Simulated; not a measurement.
## Structure relaxation of CaTe4P

Method: DFT PBE, scalar-relativistic, plane waves, PAW. Cutoff 420 eV, Γ-centred k mesh, Gaussian smearing, no spin polarisation in the final step.

A relaxed cell is given with its space group left out.

```yaml
crystal:
  lattice:
    - [0.00000, 4.45876, 4.45876]
    - [4.45876, 0.00000, 4.45876]
    - [4.45876, 4.45876, 0.00000]
  atoms:
    - { symbol: Ca, position: [0.25000, 0.25000, 0.25000] }
    - { symbol: Te, position: [0.12307, 0.62564, 0.62564] }
    - { symbol: Te, position: [0.62564, 0.62564, 0.62564] }
    - { symbol: Te, position: [0.62564, 0.12307, 0.62564] }
    - { symbol: Te, position: [0.62564, 0.62564, 0.12307] }
    - { symbol: P, position: [0.00000, 0.00000, 0.00000] }
```

The zero of energy is the elements' standard structures at the same level; no fitted shifts are applied.

Question: What space group does it have?

Answer: F-43m (No. 216). Conventional cell: a = 8.918 Å. Ca has 12 Te at 3.70 Å and 4 P at 3.86 Å; around Te lie 6 Te at 3.14–3.17 Å, 3 P at 3.70 Å and 3 Ca at 3.70 Å; P is coordinated by 12 Te at 3.70 Å and 4 Ca at 3.86 Å.

Question: How far does it lie from the elements in energy?

Answer: 0.27 eV/atom.

Question: Is it a metal?

Answer: Yes, bands cross the Fermi level on the 8×8×8 mesh.

The final run used a 8×8×8 mesh on its 6-atom cell and 0.10 eV smearing. For metals, differences of a few meV/atom aren't resolved. Spin–orbit coupling is left out. The cell came from a trial start, so CaTe4P may not exist in this structure.

Cost: 3 runs of about 1.8 core-minutes in all, on Intel Xeon Platinum 8488C (Sapphire Rapids) (shared hosts).